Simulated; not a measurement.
# Settings compared: LaCuSeO

Input:

```yaml
crystal:
  lattice:
    - [4.06328397, 0.0, 0.0]
    - [0.0, 4.06328397, 0.0]
    - [0.0, 0.0, 8.66030247]
  atoms:
    - { symbol: O, position: [0.25, 0.75, 0.0] }
    - { symbol: O, position: [0.75, 0.25, 0.0] }
    - { symbol: Se, position: [0.25, 0.25, 0.661] }
    - { symbol: Se, position: [0.75, 0.75, 0.339] }
    - { symbol: La, position: [0.25, 0.25, 0.1478] }
    - { symbol: La, position: [0.75, 0.75, 0.8522] }
    - { symbol: Cu, position: [0.25, 0.75, 0.5] }
    - { symbol: Cu, position: [0.75, 0.25, 0.5] }
  symmetry: { tolerance: 0.0003 }
kpoints:
  mp_grid: { grid: [5, 5, 2], shift: [0, 0, 0] }
magnetization:
  spin_polarized: false
scf:
  occupations: { method: gaussian, width: 0.0842 }
hamiltonian:
  pseudopotentials: { kind: paw }
  xc: r2scan
basis:
  ecutwfc: 500
output:
  forces: true
  stress: true
  eigenvalues: true
```

Launch command:

```bash
dft run input.yaml --threads 1 --pin off --max-ram 2560MiB --backend cpu --events-out ev --progress --plain --runs-dir out
```

Origin of the cell: a known structure type with other elements, at an estimated volume, so it need not be a known compound.

Output of this run (shortened):

```
Pseudopotentials: kind: paw
Pseudopotential: O, paw, valence charge 6, recommended cutoff 500 eV (meta_gga), O.paw
Pseudopotential: Se, paw, valence charge 16, recommended cutoff 500 eV (meta_gga), Se.paw
Pseudopotential: La, paw, valence charge 11, recommended cutoff 500 eV (meta_gga), La.paw
Pseudopotential: Cu, paw, valence charge 19, recommended cutoff 500 eV (meta_gga), Cu.paw
Functional definition: r2SCAN
  exchange = r2scan_x(k0 = k0, k1 = k1, a1 = a1)
  correlation = r2scan_c
Crystal: 8 atoms, lattice volume = 142.984 Å³
Basis set: ecut = 500 eV, 3655 PW (Γ), exchange–correlation on 120×120×256 points (64 copies of the dense FFT grid, shifted against one another)
Bands: 63, of which v1, the nominal top of the filled ones, is band 52 counted from 1 (51 counted from 0)
[… 15 lines left out …]
Initial density: superposition of atomic densities (neutral atoms: chi_scale 0, normalization atom), corrected by the library's trained network
Functional: x = r2scan, c = r2scan; τ floored in thin density (d = 2e-4 eV/Å³)
SCF iter   1: F=—  HF=-37897.709652 eV  Δρ=2.54e-2  dr2=7.42e-1  dr2_τ=1.53e-1
SCF iter   2: F=—  HF=-37897.811905 eV  Δρ=1.58e-2  dr2=2.06e-1  dr2_τ=7.93e-3  defer=73
SCF iter   3: F=—  HF=-37897.747964 eV  Δρ=6.98e-3  dr2=6.02e-2  dr2_τ=1.10e-3  defer=49
SCF iter   4: F=—  HF=-37897.737569 eV  Δρ=1.72e-3  dr2=5.08e-3  dr2_τ=2.35e-4  defer=35
SCF iter   5: F=—  HF=-37897.737212 eV  Δρ=7.41e-4  dr2=6.29e-4  dr2_τ=2.56e-5  defer=35
SCF iter   6: F=—  HF=-37897.737420 eV  Δρ=1.92e-4  dr2=8.73e-5  dr2_τ=3.74e-6  defer=35
SCF iter   7: F=—  HF=-37897.737412 eV  Δρ=7.39e-5  dr2=7.92e-6  dr2_τ=1.89e-7  defer=35
SCF iter   8: F=—  HF=-37897.737413 eV  Δρ=3.65e-5  dr2=1.73e-6  dr2_τ=3.44e-8  defer=35
SCF iter   9: F=-37897.737413 eV  HF=-37897.737413 eV  Δρ=8.05e-6  dr2=9.79e-8  dr2_τ=4.16e-9
SCF 1 converged in 9 iterations: F = -37897.737413 eV  dr2 = 9.79e-8
SCF converged after 9 iterations
Free energy (F): -37897.737413 eV
Harris-Foulkes:  -37897.737413 eV  (|F-HF|=1.65e-8)
Internal energy: -37897.737413 eV  (E = F + TS)
E sigma→0 (E₀):  -37897.737413 eV
Fermi energy:    12.967487 eV
--- Per-component energies (eV) ---
  E_band       = -1621.217351
  E_kinetic    = 1579.463301
  E_local      = -19661.046066  (includes V_loc(G=0)·N_el)
  E_nonlocal   = -93.021349
  E_hartree    = 9148.121679
  E_xc         = -777.605983
  E_vxc        = -994.910411  (∫ρ·V_xc dr)
  E_paw        = -18422.205523  (= ΣΔE_a)
  E_vpaw       = -805.435985  (= ΣTr[D̂ρ^β])
  E_aug_tail   = 0.001864  (compensation charges beyond the density's cutoff)
  E_vtau       = 57.468815  (kinetic-family band-sum trace: ∫τ·v_τ [+ j·A + Jᵃ·Aᵃ] dr)
  E_ewald      = -9667.386722
  E_core_change = -4.058614  (= ΣΔE_core)
  E_smearing   = -0.000000  (= −TS)
  Σ components = -37897.737413   (vs F -37897.737413, Δ=0.00e0)
--- Forces (eV/Å), atoms counted from 1 ---
  atom   1  O      0.000000     0.000000     0.000000
  atom   2  O      0.000000     0.000000     0.000000
  atom   3  Se     0.000000     0.000000     0.454643
  atom   4  Se     0.000000     0.000000    -0.454643
  atom   5  La     0.000000     0.000000    -0.934313
  atom   6  La     0.000000     0.000000     0.934313
  atom   7  Cu    -0.000000     0.000000     0.000000
  atom   8  Cu     0.000000     0.000000     0.000000
  max |Σ_I F_I| component: 0.00e0 eV/Å
--- Stress (GPa, compression-positive) ---
        0.046886       0.000000       0.000000
        0.000000       0.046886       0.000000
        0.000000       0.000000       0.482711
  P = ⅓ Tr σ = 0.1922 GPa (1.922 kbar)
```

The same input was run again with these changes:

1. `hamiltonian.xc` r2scan → pbe; `basis.ecutwfc` 500 → "400 eV"
2. `hamiltonian.pseudopotentials` { kind: paw } → { kind: paw, source: jth }
3. `scf.n_extra_bands` default → 8; `hamiltonian.hubbard` default → { sites: [{ species: Cu, l: d, u_eff: 5.0 }], double_counting: amf }
4. `basis.ecutwfc` 500 → "520 ev"; `scf.max_iter` default → 60

```csv
run,end,SCF iterations,P (GPa),max force component (eV/Å),moment (μB),ΔE(σ→0) (meV/atom)
base,converged,9,0.19,0.934,–,0
1,converged,8,1.58,0.796,–,–
2,converged,10,0.72,0.816,–,–
3,converged,12,0.19,0.933,–,–
4,input refused,0,–,–,–,–
```

Energies are compared only where functional, datasets, charge and starting cell are the same.

Caveats of the base run: no spin-orbit coupling, though heavy elements are present.

Run 1: the cutoff lies below the datasets' advice.
Run 2: the cutoff lies below the datasets' advice.

Time of the base run: 24 s on 1 thread of AMD EPYC 7R43 64-Core Processor (Zen 3) (shared host), peak memory 0.77 GiB, from the program's own first density.
